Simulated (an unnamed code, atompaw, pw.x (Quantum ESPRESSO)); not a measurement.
**From atom to crystal: PAW (atompaw) potential for Re**

```json
{"Element": "Re (Z = 75)", "Generator": "atompaw 4.2.0.5", "Type": "PAW", "Functional": "PBEsol", "Relativity": "scalar-relativistic", "Frozen core": "[Xe] 4f14", "Valence charge": "7", "Reference configuration": "5d5 6s2 6p0", "Partial waves": "6s (bound): rc 3.00 bohr; 6s channel at 0.5 Ry: rc 3.00 bohr; 6p (bound, empty): rc 3.00 bohr; 6p channel at 0.25 Ry: rc 3.00 bohr; 5d (bound): rc 3.00 bohr; 5d channel at 0.05 Ry: rc 3.00 bohr", "Local potential": "vpsmatchnc scheme with l = 3 at 0.5 Ry, radius 2.90 bohr", "Core correction": "smooth core density matched at 1.70 bohr", "Augmentation charge": "besselshape compensation charge, radius 2.55 bohr; PAW radius 3.00 bohr; waves and projectors: custom rrkj gramschmidtortho"}
```

Atomic tests: cutoffs needed: 10 Ry and 15 Ry (the cutoffs (Ry, on a coarse ladder) from which the occupation-weighted sum of valence levels, in a spherical-Bessel basis at the reference potential, stays within 10 and 1 mRy of its value at 400 Ry); ghost test: ghost state, extra bound levels that the all-electron valence spectrum of the same l lacks: s at -40.4 eV; a true bound ghost makes a file unfit for plane-wave use (spherical-Bessel basis up to 400 Ry, 20 bohr box); lowest eigenvalue of the overlap operator: 0.01 (d channel).

Crystal test: bcc Re in pw.x 7.5, no spin, 15³ k-points, Fermi–Dirac smearing 0.01 Ry, cutoffs 40/400 Ry. The lattice is a test structure that the element need not adopt, and mesh and smearing are coarse.

pw.x input:

```
&control
  calculation='scf', prefix='x', pseudo_dir='./', outdir='./tmp', tstress=.true., disk_io='none'
/
&system
  ibrav=0, nat=1, ntyp=1, ecutwfc=40, ecutrho=400, nbnd=11,
  occupations='smearing', smearing='fd', degauss=0.01
/
&electrons
  conv_thr=1e-09, mixing_beta=0.4, electron_maxstep=70
/
ATOMIC_SPECIES
Re 1.0 Re.UPF
CELL_PARAMETERS angstrom
  -1.54241875 1.54241875 1.54241875
  1.54241875 -1.54241875 1.54241875
  1.54241875 1.54241875 -1.54241875
ATOMIC_POSITIONS crystal
Re 0.0000 0.0000 0.0000
K_POINTS automatic
15 15 15 0 0 0
```

```bash
pw.x < Re.scf.in > Re.scf.out
```

How does the run end?

Failed (cdiaghg: S matrix not positive definite). The largest radius (3.00 bohr) exceeds half the bond length (2.52 bohr), so the spheres overlap, which is one possible source of error among others. Note: ghost state, extra bound levels that the all-electron valence spectrum of the same l lacks: s at -40.4 eV. A true bound ghost makes a file unfit for plane-wave use. The logarithmic derivative shows an extra or strongly shifted pseudo pole above the reference energy (d near 0.86 Ry). The log shows:

```
Message from routine setup:
     using ibrav=0 with symmetry is DISCOURAGED, use correct ibrav instead
     lattice parameter (alat)  =       5.0485  a.u.
     unit-cell volume          =      99.0521 (a.u.)^3
     number of electrons       =         7.00
     number of Kohn-Sham states=           11
     kinetic-energy cutoff     =      40.0000  Ry
     charge density cutoff     =     400.0000  Ry
     scf convergence threshold =      1.0E-09
     Exchange-correlation= SLA PW PSX PSC
     number of k points=   120  Fermi-Dirac smearing, width (Ry)=  0.0100
     iteration #  1     ecut=    40.00 Ry     beta= 0.40
     total energy              =    -665.49224453 Ry
     estimated scf accuracy    <      10.17949359 Ry
     iteration #  2     ecut=    40.00 Ry     beta= 0.40
     total energy              =    -666.68934324 Ry
     estimated scf accuracy    <       3.13436690 Ry
     iteration #  3     ecut=    40.00 Ry     beta= 0.40
     negative rho (up, down):  4.793E-01 0.000E+00
     total energy              =    -665.28281957 Ry
     estimated scf accuracy    <       2.82060640 Ry
     iteration #  4     ecut=    40.00 Ry     beta= 0.40
     Error in routine cdiaghg (36):
     S matrix not positive definite
```
